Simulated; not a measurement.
Input

```yaml
crystal:
  lattice:
    - [2.3775062299, 0.0, 0.0]
    - [0.0, 2.3775062299, 0.0]
    - [0.0, 0.0, 2.3775062299]
  atoms:
    - { symbol: Rh, position: [0.0, 0.0, 0.0] }
hamiltonian:
  xc: lda
  pseudopotentials:
    kind: paw
    paw:
      Rh: "pseudopotentials/Rh.paw"
basis:
  ecutwfc: 420
  fft_grid_basis: typed
kpoints:
  mp_grid: { grid: [14, 14, 14], shift: [0, 0, 0] }
magnetization:
  spin_polarized: false
scf:
  occupations: { method: fermi_dirac, width: 0.1 }
  lower_state_search: "off"
output:
  stress: true
  write_density: true
  write_potential: true
  elf: true
  volumetric_format: npy
```

and its output:

```
Warning: the record states the generating functional pbe (its physics header spells it `PBE`), which answers neither for hamiltonian.xc's functional nor for the lda family's — results may be inconsistent (PPs are generated against a specific XC)
Engine: dft, x86_64-unknown-linux-gnu
Pseudopotentials: kind: paw
Pseudopotential: Rh, paw, valence charge 17, recommended cutoff 420 eV (normal) 
Functional definition: SPW92
  exchange = slater_x
  correlation = pw_c
Crystal: 1 atoms, lattice volume = 13.439 Å³
Basis set: ecut = 420 eV, 251 PW (Γ)
Bands: 13, of which v1, the nominal top of the filled ones, is band 9 counted from 1 (8 counted from 0)
Symmetry: 48 space group operations
Space group: Pm-3m (ITA 221), of the structure as read, at distance tolerance 2.4e-5 Å
k-points: 120 of 2744
Non-local potential: Rh, projectors of the file, l = 0: 3, l = 1: 2, l = 2: 2, l = 3: 1
PAW form: soft (Blöchl's): semilocal exchange-correlation on the pseudo side does not see the compensation charge
PAW frozen core: Rh, regenerated for the run's functional, and the local potential with it (the file was generated under x = pbe(κ = 0.804, μ = 0.2195149727645171), c = pbe(β = 0.06672455060314922))
PAW one-centre angular grid: Rh, 590 points (default); XC on 64 Gauss nodes
Initial density: superposition of atomic densities (neutral atoms: chi_scale 0, normalization atom), corrected by the library's trained network
Initial wavefunctions: pseudopotential atomic-orbital guess
Functional: x = slater, c = lda
SCF iter   1: F=—  HF=-6277.585777 eV  |F-HF|=—  |Δ(HF+E_count)|=         —  Δρ=1.23e-2  dr2=6.77e-3  ethr=1.77e-3  ⟨swp⟩=4.9  Hψ=8596  notcnv=0
SCF iter   2: F=—  HF=-6277.583816 eV  |F-HF|=—  |Δ(HF+E_count)|=   1.96e-3  Δρ=5.83e-3  dr2=1.00e-3  ethr=3.98e-5  ⟨swp⟩=1.8  Hψ=2888  notcnv=0
SCF iter   3: F=—  HF=-6277.583721 eV  |F-HF|=—  |Δ(HF+E_count)|=   9.46e-5  Δρ=1.01e-3  dr2=2.76e-5  ethr=5.91e-6  ⟨swp⟩=2.0  Hψ=2031  notcnv=0
SCF iter   4: F=—  HF=-6277.583745 eV  |F-HF|=—  |Δ(HF+E_count)|=   2.40e-5  Δρ=1.29e-4  dr2=1.49e-6  ethr=1.62e-7  ⟨swp⟩=2.1  Hψ=2509  notcnv=0
iter 5 did not close the SCF: its close was put off for the readings that it lacked (scf_convergence_deferred on its scf_iter line)
SCF iter   5: F=-6277.583745 eV  HF=-6277.583745 eV  |F-HF|=1.47e-9  |Δ(HF+E_count)|=   1.99e-8  Δρ=1.13e-5  dr2=3.03e-9  ethr=8.79e-9  ⟨swp⟩=2.7  Hψ=2486  notcnv=0
SCF iter   6: F=-6277.583745 eV  HF=-6277.583745 eV  |F-HF|=9.09e-12  |Δ(HF+E_count)|=   1.55e-9  Δρ=1.35e-6  dr2=5.87e-11  ethr=1.78e-11  ⟨swp⟩=5.1  Hψ=7493  notcnv=0
SCF 1 converged in 6 iterations: F = -6277.583745 eV  dr2 = 5.87e-11
SCF converged after 6 iterations
Free energy (F): -6277.583745 eV
Harris-Foulkes:  -6277.583745 eV  (|F-HF|=9.09e-12)
Internal energy: -6277.543664 eV  (E = F + TS)
E sigma→0 (E₀):  -6277.563705 eV
Entropy (-TS):   -0.040081 eV (-40.081 meV/atom)
Fermi energy:    22.898155 eV
--- Per-component energies (eV) ---
  E_band       = -80.021483
  E_kinetic    = 579.591816
  E_local      = -1635.229524  (includes V_loc(G=0)·N_el)
  E_nonlocal   = 364.146401
  E_hartree    = 584.016048
  E_xc         = -221.900706
  E_vxc        = -279.858817  (∫ρ·V_xc dr)
  E_paw        = -3465.641484  (= ΣΔE_a)
  E_vpaw       = -276.704069  (= ΣTr[D̂ρ^β])
  E_aug_tail   = 0.000735  (compensation charges beyond the density's cutoff)
  E_ewald      = -2483.149432
  E_core_change = 0.622482  (= ΣΔE_core)
  E_smearing   = -0.040081  (= −TS)
  E_closure    = 0.000000  (closes the sum)
  Σ components = -6277.583745   (vs F -6277.583745, Δ=0.00e0)
--- Stress (GPa, compression-positive) ---
       39.738466       0.000000       0.000000
        0.000000      39.738466       0.000000
        0.000000       0.000000      39.738466
  P = ⅓ Tr σ = 39.7385 GPa (397.385 kbar)
--- Band table (eV; the first three rows and the last of 120) ---
  k-point 0: bands = ["-56.0267", "-23.2969", "-23.2969", "-23.2969", "14.7487", "16.1890", "16.1890", "23.9742", "23.9742", "23.9742", "40.8809", "40.8809", "40.8809"]
  k-point 1: bands = ["-56.0182", "-23.3650", "-23.2912", "-23.2912", "14.9206", "16.2268", "16.3745", "23.7940", "23.7940", "23.9880", "39.8747", "41.1970", "41.1970"]
  k-point 2: bands = ["-55.9946", "-23.5534", "-23.2752", "-23.2752", "15.3518", "16.3342", "16.9759", "23.3164", "23.3164", "24.0271", "37.7972", "42.0692", "42.0692"]
  k-point 119: bands = ["-55.5272", "-24.2597", "-24.2597", "-24.2597", "16.9317", "16.9317", "16.9317", "26.2520", "26.2520", "32.4898", "36.8257", "36.8257", "36.8257"]
```

Time and hardware: the run behind this took 0.98 s of wall time on 2 threads of Intel Xeon Platinum 8375C (Ice Lake). The host was shared, so the time is rough. The program was a development build.
